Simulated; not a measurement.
## Structure search for CaGaN

All numbers below come from DFT PBE, scalar-relativistic, plane waves, PAW. Settings: cutoff 420 eV, Γ-centred meshes spaced at most about 0.3 Å⁻¹, and about 0.25 Å⁻¹ or finer for metals (2π included), Gaussian smearing. No spin polarisation.

Energies over the elements count from the elements' standard structures at the same level (N₂ as a molecule), with no fitted energy shifts.

Temperature and zero-point effects are left out. Only the structures computed here compete, so a lower one can exist. Kohn–Sham gaps at this level usually fall short of measured ones. A magnetic state wasn't ruled out in cells without spin, among them P4/nmm.

Invented guesses and database cells were relaxed alike, and ends that match in structure were merged. ΔE counts from the first row. Coordination counts N atoms around Ca and Ga (those within 1.25 times the shortest such distance or 1.15 times the sum of covalent radii). The ends were matched against large subsets of the Crystallography Open Database and the Materials Project, so a missing match doesn't prove that a structure is unreported.

| # | reached from | type and space group | atoms | Å³/atom | coordination | ΔE (meV/atom) | gap on mesh (eV) | in databases |
| --- | --- | --- | --- | --- | --- | --- | --- | --- |
| 1 | a cell as deposited in COD | P4/nmm (No. 129) | 6 | 16.3 | Ca 5, Ga 1 | 0 | 0.00 | COD |
| 2 | PdPtAu type (P3m1) | P3m1 (No. 156) | 3 | 16.4 | Ca 3, Ga 3 | 193 | 1.39 | - |
| 3 | random cell | R3m (No. 160) | 3 | 16.1 | Ca 3, Ga 3 | 199 | 1.37 | - |

The lowest: Space group P4/nmm (No. 129), tetragonal, a = 3.590 Å, c = 7.566 Å. Ca is surrounded by 5 N at 2.41–2.54 Å, 5 Ga at 3.25–3.29 Å and 8 Ca at 3.39–3.59 Å; Ga has 1 N at 1.86 Å, 4 Ga at 2.83 Å and 5 Ca at 3.25–3.29 Å; around N lie 1 Ga at 1.86 Å and 5 Ca at 2.41–2.54 Å. Its energy over the elements is −0.71 eV/atom. It is a structure that the Crystallography Open Database (COD) lists.

```cif
data_structure
_symmetry_space_group_name_H-M 'P4/nmm:1'
_symmetry_Int_Tables_number 129
_cell_length_a 3.5903
_cell_length_b 3.5903
_cell_length_c 7.5663
_cell_angle_alpha 90.000
_cell_angle_beta 90.000
_cell_angle_gamma 90.000
_cell_volume 97.53
loop_
_atom_site_label
_atom_site_type_symbol
_atom_site_symmetry_multiplicity
_atom_site_Wyckoff_symbol
_atom_site_fract_x
_atom_site_fract_y
_atom_site_fract_z
_atom_site_occupancy
Ca1 Ca 2 c 0.00000 0.50000 0.35162 1
Ga1 Ga 2 c 0.00000 0.50000 0.91687 1
N1 N 2 c 0.00000 0.50000 0.67069 1
```

The second: Space group P3m1 (No. 156), trigonal, a = 3.353 Å, c = 5.043 Å. Around Ca lie 3 N at 2.37 Å, 6 Ga at 3.11–3.25 Å and 6 Ca at 3.35 Å; Ga has 3 N at 2.21 Å and 6 Ca at 3.11–3.25 Å; N is surrounded by 3 Ga at 2.21 Å and 3 Ca at 2.37 Å. Counting N atoms around Ca and Ga, the first has Ca 5, Ga 1 and the second has Ca 3, Ga 3. Cells relaxed within their symmetry can be saddle points. Some candidate types were left out of the draw beforehand, so a known form may be missing.
